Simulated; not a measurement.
Input

```yaml
crystal:
  lattice:
    - [14.0, 0.0, 0.0]
    - [0.0, 14.4, 0.0]
    - [0.0, 0.0, 14.8]
  atoms:
    - { symbol: Mo, position: [0.5, 0.5, 0.5], spin: 4.0 }
  symmetry: { detect: false, time_reversal: true }
hamiltonian:
  xc: r2scan
  pseudopotentials:
    kind: paw
    paw:
      Mo: "pseudopotentials/Mo.paw"
basis:
  ecutwfc: 500
  fft_grid_basis: typed
kpoints:
  mp_grid: { grid: [1, 1, 1], shift: [0, 0, 0] }
magnetization:
  spin_polarized: true
scf:
  occupations: { method: fermi_dirac, width: 0.01 }
```

and its output:

```
Engine: dft, x86_64-unknown-linux-gnu
Pseudopotentials: kind: paw
Pseudopotential: Mo, paw, valence charge 14, recommended cutoff 500 eV (meta_gga) 
Functional definition: r2SCAN
  parameter k0 = 0.174
  parameter k1 = 0.065
  parameter a1 = 4.9479
  exchange = r2scan_x(k0 = k0, k1 = k1, a1 = a1)
  correlation = r2scan_c
Crystal: 1 atoms, lattice volume = 2983.680 Å³
Basis set: ecut = 500 eV, 75747 PW (Γ), exchange–correlation on 432×432×432 points (64 copies of the dense FFT grid, shifted against one another)
Bands: 13, of which v1, the nominal top of the filled ones, is band 7 counted from 1 (6 counted from 0)
Symmetry: 1 space group operations
k-points: 1
Non-local potential: Mo, projectors of the file, l = 0: 3, l = 1: 2, l = 2: 2, l = 3: 1
PAW form: soft (Blöchl's): semilocal exchange-correlation on the pseudo side does not see the compensation charge
PAW frozen core: Mo, regenerated for the run's functional (the file was generated under x = pbe(κ = 0.804, μ = 0.2195149727645171), c = pbe(β = 0.06672455060314922))
PAW one-centre angular grid: Mo, 590 points (default); XC on 160 Gauss nodes
Initial density: superposition of atomic densities (neutral atoms: chi_scale 0, normalization atom)
Starting moments: Σ|m| = 4 μB on 1 of 1 site
Initial wavefunctions: pseudopotential atomic-orbital guess
Functional: x = r2scan, c = r2scan; τ floored in thin density (d = 2e-4 eV/Å³)
iter 1 solved again at ethr=7.35e-4 eV; its pass at ethr=3.10e-3 eV (dr2=1.03e-1 eV) is discarded
SCF iter   1: F=—  HF=-4960.647964 eV  |F-HF|=—  |Δ(HF+E_count)|=         —  Δρ=3.86e-3 (↑3.86e-3 ↓3.42e-3)  dr2=2.15e-2  dr2_τ=3.91e-2  dr2_m=3.61e-1  M=6.000 μB ∫|m|=6.005 μB  β_m=0.60  ethr=7.35e-4  ⟨swp⟩=2.5  Hψ=220  notcnv=0
Mixer restart at iter 1: flushing history
eigensolver tolerance schedule: the retry pair's looser diagonalisation over-reported the residual by 3.78 of it (diagonalisation noise at an unbounded share of the residual, at the tolerance the schedule requests for it); recorded, not acted on — ethr = c·dr2/N_el stays at c = 1.0e-1
spin=Collinear: Resta preconditioning applied to the charge; magnetization (m = ρ↑ − ρ↓) channel mixes plain (no charge-response kernel on spin).
SCF iter   2: F=—  HF=-4961.690456 eV  |F-HF|=—  |Δ(HF+E_count)|=         —  Δρ=2.05e-3 (↑2.05e-3 ↓1.31e-3)  dr2=5.84e-2  dr2_τ=1.93e-3  dr2_m=7.55e-2  M=6.000 μB ∫|m|=6.006 μB  β_m=1.00  ethr=1.54e-4  ⟨swp⟩=4.5  Hψ=102  notcnv=0  defer=3
SCF iter   3: F=—  HF=-4961.985918 eV  |F-HF|=—  |Δ(HF+E_count)|=   2.95e-1  Δρ=3.98e-4 (↑3.98e-4 ↓3.88e-4)  dr2=2.24e-2  dr2_τ=4.99e-4  dr2_m=2.02e-3  M=6.000 μB ∫|m|=6.006 μB  β_m=1.00  ethr=1.54e-4  ⟨swp⟩=4.5  Hψ=82  notcnv=0  defer=3  κ⁻¹=1.0e0(r=1)
SCF iter   4: F=—  HF=-4961.974673 eV  |F-HF|=—  |Δ(HF+E_count)|=   1.12e-2  Δρ=2.32e-4 (↑2.32e-4 ↓1.91e-4)  dr2=6.65e-3  dr2_τ=1.57e-4  dr2_m=2.66e-4  M=6.000 μB ∫|m|=6.005 μB  β_m=1.00  ethr=1.54e-4  ⟨swp⟩=3.5  Hψ=54  notcnv=0  defer=3  κ⁻¹=6.9e-2(r=2)
SCF iter   5: F=—  HF=-4961.971892 eV  |F-HF|=—  |Δ(HF+E_count)|=   2.78e-3  Δρ=1.23e-4 (↑7.26e-5 ↓1.23e-4)  dr2=1.14e-3  dr2_τ=3.55e-5  dr2_m=2.17e-5  M=6.000 μB ∫|m|=6.005 μB  β_m=1.00  ethr=4.75e-5  ⟨swp⟩=4.0  Hψ=54  notcnv=0  defer=3  κ⁻¹=3.4e-3(r=3)
SCF iter   6: F=—  HF=-4961.967429 eV  |F-HF|=—  |Δ(HF+E_count)|=   4.46e-3  Δρ=1.86e-5 (↑1.45e-5 ↓1.86e-5)  dr2=5.71e-5  dr2_τ=2.04e-6  dr2_m=1.38e-6  M=6.000 μB ∫|m|=6.005 μB  β_m=1.00  ethr=8.11e-6  ⟨swp⟩=4.5  Hψ=68  notcnv=0  defer=3  κ⁻¹=2.8e-4(r=4)
SCF iter   7: F=—  HF=-4961.967310 eV  |F-HF|=—  |Δ(HF+E_count)|=   1.19e-4  Δρ=1.43e-5 (↑1.43e-5 ↓1.29e-5)  dr2=1.24e-5  dr2_τ=5.28e-7  dr2_m=1.08e-7  M=6.000 μB ∫|m|=6.005 μB  β_m=1.00  ethr=4.08e-7  ⟨swp⟩=4.0  Hψ=63  notcnv=0  defer=3  κ⁻¹=4.3e-5(r=5)
SCF iter   8: F=—  HF=-4961.967796 eV  |F-HF|=—  |Δ(HF+E_count)|=   4.86e-4  Δρ=5.06e-6 (↑5.06e-6 ↓3.44e-6)  dr2=1.67e-6  dr2_τ=5.08e-8  dr2_m=7.21e-8  M=6.000 μB ∫|m|=6.005 μB  β_m=1.00  ethr=8.84e-8  ⟨swp⟩=4.5  Hψ=69  notcnv=0  defer=3  κ⁻¹=1.2e-5(r=6)
SCF iter   9: F=—  HF=-4961.967703 eV  |F-HF|=—  |Δ(HF+E_count)|=   9.29e-5  Δρ=7.92e-7 (↑7.89e-7 ↓7.92e-7)  dr2=1.08e-7  dr2_τ=4.31e-9  dr2_m=8.80e-9  M=6.000 μB ∫|m|=6.005 μB  β_m=1.00  ethr=1.19e-8  ⟨swp⟩=4.5  Hψ=70  notcnv=0  defer=3  κ⁻¹=2.4e-6(r=7)
iter 10 met the thresholds in force, and the SCF goes on: an eigenvalue changes by 10.82 meV, over its tolerance of 10.00 meV (output.eigenvalues, Limitations)
SCF iter  10: F=-4961.967693 eV  HF=-4961.967696 eV  |F-HF|=3.49e-6  |Δ(HF+E_count)|=   6.86e-6  Δρ=5.29e-7 (↑5.29e-7 ↓4.39e-7)  dr2=1.08e-8  dr2_τ=1.00e-9  dr2_m=1.67e-10  M=6.000 μB ∫|m|=6.005 μB  β_m=1.00  ethr=7.14e-10  ⟨swp⟩=1.0  Hψ=95  notcnv=0  κ⁻¹=1.8e-8(r=8)
iter 11 met the thresholds in force, and the SCF goes on: an eigenvalue changes by 33.21 meV, over its tolerance of 10.00 meV (output.eigenvalues, Limitations)
SCF iter  11: F=-4961.967693 eV  HF=-4961.967692 eV  |F-HF|=1.21e-6  |Δ(HF+E_count)|=   4.69e-6  Δρ=1.45e-7 (↑1.45e-7 ↓1.37e-7)  dr2=6.25e-10  dr2_τ=3.29e-10  dr2_m=4.37e-10  M=6.000 μB ∫|m|=6.005 μB  β_m=1.00  ethr=7.72e-11  ⟨swp⟩=1.0  Hψ=87  notcnv=0
Mixer restart at iter 11: flushing history
SCF iter  12: F=-4961.967693 eV  HF=-4961.967693 eV  |F-HF|=2.91e-10  |Δ(HF+E_count)|=   1.22e-6  Δρ=7.56e-8 (↑7.56e-8 ↓3.35e-8)  dr2=4.19e-10  dr2_τ=1.81e-11  dr2_m=2.03e-11  M=6.000 μB ∫|m|=6.005 μB  ethr=4.46e-12  ⟨swp⟩=1.0  Hψ=93  notcnv=0
SCF 1 converged in 12 iterations: F = -4961.967693 eV  dr2 = 4.19e-10
iteration 12: the least curvature of the free energy that was read at this close is 0.635 (0.808 in the run's own bands): not negative
this state was not tested for a lower state beside it, because the mixer in use, unlike msr1, does not test its closes by its own steps (another_mixer; see scf.mixing.algorithm and scf.lower_state_search)
SCF converged after 12 iterations
an eigenvalue changed by more than its tolerance at an iteration that met the thresholds in force, so the SCF went on 2 times, its first undamped step at iteration 11: the last check found none over its tolerance
Magnetization: 6.0000 μB (10.0000 up, 4.0000 down)
Absolute magnetization: 6.0056 μB (∫|ρ↑−ρ↓|, with the PAW one-centre terms)
Spin contamination: 0.0016 ħ² per cell (⟨S²⟩ above its minimum at these occupations)
Per-site moments (μB) at R_I (Å): [(5.9999361460242575, 5.775)]
Free energy (F): -4961.967693 eV
Harris-Foulkes:  -4961.967693 eV  (|F-HF|=2.91e-10)
Internal energy: -4961.967693 eV  (E = F + TS)
E sigma→0 (E₀):  -4961.967693 eV
Fermi energy:    -2.822309 eV
--- Per-component energies (eV) ---
  E_band       = -388.527462
  E_kinetic    = 441.342641
  E_local      = -3164.887170  (includes V_loc(G=0)·N_el)
  E_nonlocal   = 151.822097
  E_hartree    = 1284.210457
  E_xc         = -175.045172
  E_vxc        = -255.327317  (∫ρ·V_xc dr)
  E_paw        = -3221.287650  (= ΣΔE_a)
  E_vpaw       = -150.267385  (= ΣTr[D̂ρ^β])
  E_aug_tail   = 0.000004  (compensation charges beyond the density's cutoff)
  E_vtau       = 20.369922  (kinetic-family band-sum trace: ∫τ·v_τ [+ j·A + Jᵃ·Aᵃ] dr)
  E_ewald      = -277.901696
  E_core_change = -0.221204  (= ΣΔE_core)
  E_smearing   = -0.000000  (= −TS)
  E_closure    = 0.000000  (closes the sum)
  Σ components = -4961.967693   (vs F -4961.967693, Δ=0.00e0)
--- Band table (eV) ---
  k-point 0 ↑: bands = ["-66.6462", "-40.3084", "-40.3084", "-40.3084", "-4.7407", "-4.6755", "-4.6755", "-4.6755", "-4.6755", "-4.6755", "-0.9752", "-0.9743", "-0.9731"]
  k-point 0 ↓: bands = ["-63.3518", "-36.4954", "-36.4954", "-36.4954", "-0.6406", "0.2250", "0.2251", "0.2295", "0.2297", "0.2298", "0.2881", "0.6690", "0.6979"]
```

Command:

```sh
dft run input.yaml --threads 4 --pin off --max-ram 8192MiB --backend cpu --events-out ev --progress --plain --runs-dir out
```

On 4 threads of AMD EPYC 9R45 96-Core Processor (Zen 5) (shared host) this took about 230 s of wall time and 920 s of CPU time, with 5.8 GiB at the peak.
